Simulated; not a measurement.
## Notes on NaFeH2

```xyz
8
Lattice="0.0000 0.0000 4.6123 5.3383 0.0000 0.0000 2.6691 4.6251 -2.3061" Properties=species:S:1:pos:R:3 pbc="T T T"
H     1.0677    1.0638    3.4592
H     6.9398    3.5613    1.1531
H     3.7368    3.5613   -1.1531
H     4.2706    1.0638    1.1531
Na    5.3383    2.5900    0.0000
Na    2.6691    2.0350    2.3061
Fe    0.0000    0.0000    0.0000
Fe    0.0000    0.0000    2.3061
```

Single point with PBE, no spin polarisation. Cutoff 420 eV, PAW datasets, 7×7×7 Γ-centred k mesh, fermi-dirac filling (width 0.1 eV).

**Forces.** The largest is on H3 (and as large on other atoms): 1.59 eV/Å, components (-1.04, 1.20, 0.00). It makes 37° with the line to a nearest neighbour, Fe7 at 1.90 Å, pointing towards it.
**At the Fermi level.** It is a metal, with about 8.5 states/eV a cell as the mean within 0.25 eV of the Fermi level, mostly Fe d (94 %).
**Charges.** Bader charges in e: Na +0.80, Fe +0.18, H -0.49. In the mean Na gives up most and H takes most.
**Stress.** The pressure is -6.3 GPa (compression positive), so with the atoms held at these fractions the cell would first shrink; the forces are large, so a full relaxation may end otherwise. The principal stresses -13.3, -4.7, -0.9 GPa differ, so its shape would change too.

Origin: a known structure type with other elements, at an estimated volume, so it need not be a known compound. Caveats: no spin polarisation, so a magnetic state may lie lower; atoms or cell far from equilibrium.

The run behind this (8 atoms in its input) took 3.1 min of wall time on one thread (processor not recorded). The program was a development build.
